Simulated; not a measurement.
**PtS under changes of volume**

One of the cells (24.273 Å³/atom); the others are scaled copies at fixed shape and fractional positions:

```
CELL_PARAMETERS angstrom
0.00000 2.89541 2.89541
2.89541 0.00000 2.89541
2.89541 2.89541 0.00000
ATOMIC_POSITIONS crystal
Pt 0.00000 0.00000 0.00000
S 0.25000 0.25000 0.25000
```

The cell comes from a database or a generator and needn't be the stable form of this composition.

* Program: an electronic-structure code
* Functional: PBE
* Potentials or basis: built-in PAW
* Cutoff: 420 eV (not typed: the program's choice for these potentials)
* k mesh: 8 × 8 × 8
* Occupations: fermi-dirac, width 0.05 eV
* Spin: no spin polarisation

| volume (Å³/atom) | energy over the lowest point (meV/atom) | pressure (GPa) |
| --- | --- | --- |
| 22.817 | 0.00 | -11.0 |
| 23.302 | 35.11 | -12.0 |
| 23.788 | 73.04 | -12.9 |
| 24.273 | ? | ? |
| 24.759 | 155.68 | -14.2 |
| 25.244 | 199.64 | -14.7 |
| 25.730 | 244.92 | -15.1 |

Q: What does the run at 24.273 Å³/atom give?

A: Energy over the lowest point 113.37 meV/atom; pressure -13.6 GPa.

Worked out: A Birch-Murnaghan fit of order 3 (a polynomial in V^(-2/3)) to the other rows has no minimum within the range. It gives 113.35 meV/atom at 24.273 Å³/atom, against the run's 113.37, and -dE/dV = -13.7 GPa, against -13.6.

Energies are extrapolated to zero smearing.

Cost: 7 timed runs behind this (PBE single point; inputs of 2 atoms) took 1.1 to 1.2 s of wall time each (median 1.2 s), on one thread of Intel Xeon at 2.3 GHz. Launch command: `dft run input.yaml --threads 1 --pin off --max-ram 3584MiB --backend cpu --events-out ev --progress --plain --runs-dir out`. The hosts were shared with other jobs. The program was a development build.
